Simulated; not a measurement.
Theory: DFT PBE, scalar-relativistic, plane waves, PAW. Settings: cutoff 420 eV, Γ-centred meshes spaced at most about 0.3 Å⁻¹, and about 0.25 Å⁻¹ or finer for metals (2π included), Gaussian smearing. No spin polarisation.

These are static total energies at zero pressure.

Compare these two cells of ScSb3S, each relaxed at this level.

A. Space group P4/mmm (No. 123), tetragonal, a = 8.050 Å, c = 9.492 Å. Around Sc on its first site lie 2 S at 2.45 Å, 4 Sb at 3.40 Å and 4 Sb at 4.03 Å; Sc on its second site has 2 S at 2.29 Å; Sb on a site of symmetry mmm is surrounded by 4 Sb at 2.90 Å; Sb on a site of symmetry m2m is surrounded by 2 Sb at 2.90 Å, 2 Sb at 3.24 Å and 1 Sc at 3.40 Å; S has 1 Sc at 2.29 Å and 1 Sc at 2.45 Å.

B. Space group R3 (No. 146), trigonal, a = 7.372 Å, c = 9.676 Å. Around Sc lie 6 Sb at 2.91–2.93 Å; Sb has 1 S at 2.56 Å, 2 Sc at 2.91–2.93 Å and 2 Sb at 3.24 Å; around S lie 3 Sb at 2.56 Å.

Task: Which form is favoured at zero pressure, and by what margin per atom?

Result: B is lower, by 263 meV/atom. A has space group P4/mmm (No. 123), 61.5 Å³/atom and no gap on its mesh; B has space group R3 (No. 146), 30.4 Å³/atom and no gap. Counting S or Sb atoms around Sc (for each partner element, those within 1.25 times its shortest distance or 1.15 times the sum of covalent radii, where it is the nearest in units of that sum or under 1.3; a plus sign parts groups by distance over the sum of covalent radii; a slash parts the counts of unlike sites), A has Sc 2/2+4+4 and B has Sc 6. A holds Sb–Sb nets (shortest 2.90 Å); in B the shortest Sb–Sb distance is 3.24 Å, near bonding range too. The denser one is the lower, and pressure would at first widen the difference. Both come from invented guesses. The lowest form computed isn't among them: it has space group P6/mmm (No. 191), 32.0 Å³/atom and lies 80 meV/atom below the best shown.

Spin–orbit coupling, which can matter for Sb, is left out. Cells relaxed within their symmetry can be saddle points. Some candidate types were left out of the draw beforehand, so a known form may be missing.
